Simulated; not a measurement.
**ZnCdSe₂: stable or not**

It was reached by relaxing an invented guess, and it needn't be the stable form of this composition.

All numbers below come from DFT PBE, scalar-relativistic, plane waves, PAW. The final run on the 4-atom cell used 420 eV, a Γ-centred 6×6×4 mesh, 0.02 eV smearing and no spin polarisation.

```xyz
4
Lattice="4.2045 0.0000 0.0000 -2.1023 3.6412 0.0000 0.0000 0.0000 6.9456" Properties=species:S:1:pos:R:3 pbc="T T T"
Zn    0.0000    0.0000    0.0034
Cd    2.1023    1.2137    3.4344
Se    2.1023    1.2137    0.7612
Se    0.0000    0.0000    4.4691
```

Formation energies are uncorrected and refer to the elements' standard structures at the same level.

Q: These tests were run: energy against the elements; phonons on a 2×2×1 q mesh; elastic tensor. What do they show?

A:

| test | result |
| --- | --- |
| energy against the elements | −0.644 eV/atom |
| phonons on a 2×2×1 q mesh | no imaginary mode on the mesh, but the interpolation dips to 17i cm⁻¹ between its points |
| elastic tensor | least eigenvalue 16 GPa |

It fails none of these tests outright. Whether a mixture of other phases lies lower isn't tested here. Undecided within the accuracy: phonons on a 2×2×1 q mesh.

The reference form of Se is held partly by dispersion forces, which this level lacks. The run for the phonons used a 6×6×4 k mesh. The run for the elastic tensor used a 6×6×4 k mesh. Another cell of ZnCdSe2 relaxed alike, in P-4m2, lies 15 meV/atom lower, so this cell isn't the stable form at this level.

Wall time of the runs, where recorded: PBE single point (4 atoms), 7.8 s; PBE cell relaxation (2 runs, 4 atoms), 56 to 83 s each; PBE elastic-constant run (4 atoms), 12 min; PBE phonon run, 13 min. They ran on one thread of Intel Xeon at 2.7 GHz. Launch command: `dft run input.yaml --threads 1 --pin off --max-ram 2560MiB --backend cpu --events-out ev --progress --plain --runs-dir out`. This isn't a like-for-like benchmark. The hosts were shared with other jobs. The program was a development build.
